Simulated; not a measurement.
## Two states of Ni2W2O8F

```yaml
crystal:
  lattice:
    - [4.67652, -0.07983, -0.14028]
    - [-0.09825, 5.88394, -0.07147]
    - [-0.15228, -0.06191, 5.14862]
  atoms:
    - { symbol: Ni, position: [0.50152, 0.66475, 0.24101] }
    - { symbol: Ni, position: [0.51367, 0.33784, 0.76185] }
    - { symbol: O, position: [0.20397, 0.11139, 0.90175] }
    - { symbol: O, position: [0.79005, 0.09620, 0.57774] }
    - { symbol: O, position: [0.77736, 0.88205, 0.07174] }
    - { symbol: O, position: [0.23181, 0.88642, 0.39306] }
    - { symbol: O, position: [0.26615, 0.36981, 0.39814] }
    - { symbol: O, position: [0.74382, 0.38027, 0.11327] }
    - { symbol: O, position: [0.73138, 0.61280, 0.59555] }
    - { symbol: O, position: [0.27222, 0.62534, 0.89616] }
    - { symbol: W, position: [0.00903, 0.18196, 0.26043] }
    - { symbol: W, position: [0.99991, 0.82677, 0.75078] }
    - { symbol: F, position: [0.49992, 0.03672, 0.02377] }
```

Method: r2SCAN; PAW, plane waves to 500 eV, 4×3×4 (shifted by 0.5, 0.5, 0.5 steps) mesh, fermi-dirac occupations (width 0.1 eV), atoms fixed. The cell carries a charge of -1 e on a uniform background.

State A: Ni1 up, Ni2 down (collinear spin). State B: Ni1 up, Ni2 up (collinear spin).

Task: Which state is lower, and how do they differ?

Result: State B is lower by 8.5 meV an atom at zero smearing. So small a gap isn't resolved on this mesh where a state is a metal.

| state | free energy (meV/atom) | largest moment in a small sphere (μB) | net moment (μB/cell) | gap on mesh (eV) | pressure (GPa) | largest force (eV/Å) |
| --- | --- | --- | --- | --- | --- | --- |
| A | 8.6 | 1.54 | 0.06 | 0.16 | n/a | 6.76 |
| B | 0.0 | 1.52 | 2.08 | metal | n/a | 6.38 |

Origin: a cell with a point defect, so it need not be a known compound. Caveats: semilocal functionals often miss the gap of such magnets; the k mesh is coarse if the cell is a metal; atoms or cell far from equilibrium; charged cell with a uniform background; the gap is not wide against the smearing.

Time and hardware: of two timed runs behind this (inputs of 13 atoms), the shorter needed 2.5 min of wall time and the longer 2.9 min, on 2 threads (processor not recorded). The program was a development build.
